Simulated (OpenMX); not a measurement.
Crystal: VAs.

```
CELL_PARAMETERS angstrom
3.06811 0.00000 0.00000
0.00000 3.06811 0.00000
0.00000 0.00000 3.06811
ATOMIC_POSITIONS crystal
V 0.00000 0.00000 0.00000
As 0.50000 0.50000 0.50000
```

The cell was built by a generator and needn't be a form met in nature.

Base run:

```yaml
Program: OpenMX 3.8.5
Functional: PBE
Potentials_or_basis: OpenMX 2013 PBE set, V6.0-s3p2d2, As7.0-s3p2d2, grid cutoff 500 Ry
k_mesh: 7 × 7 × 7
Occupations: fermi-dirac, width 0.05 eV
Spin: collinear spin, ferromagnetic start
Starting_moments: "[2.0, 0.0] μB"
```

Its results: band gap on the k mesh none (metal or under the smearing width); pressure 3.2 GPa; net moment 0.00 μB per cell.

Task: The run is repeated on the same cell with these changes: dispersion from none to D3. What comes out?

Result: Band gap on the k mesh none (metal or under the smearing width); pressure -3.0 GPa; net moment 0.00 μB per cell.

Dispersion adds attraction, which lowers the pressure at fixed volume and, as a term added to the energy, leaves the levels alone.

Caveats: the basis of atomic orbitals isn't converged, which shifts pressures, moduli and gaps; pairwise dispersion overbinds metals, which lowers pressure and volume (some runs).

Wall-clock times with 2 atoms in the input: PBE single point, 14 min; PBE+D3 single point, 14 min. They ran on one thread of Intel Xeon at 2.5 GHz (Skylake/Cascade Lake). This isn't a like-for-like benchmark. The hosts were shared with other jobs, which can slow a run.
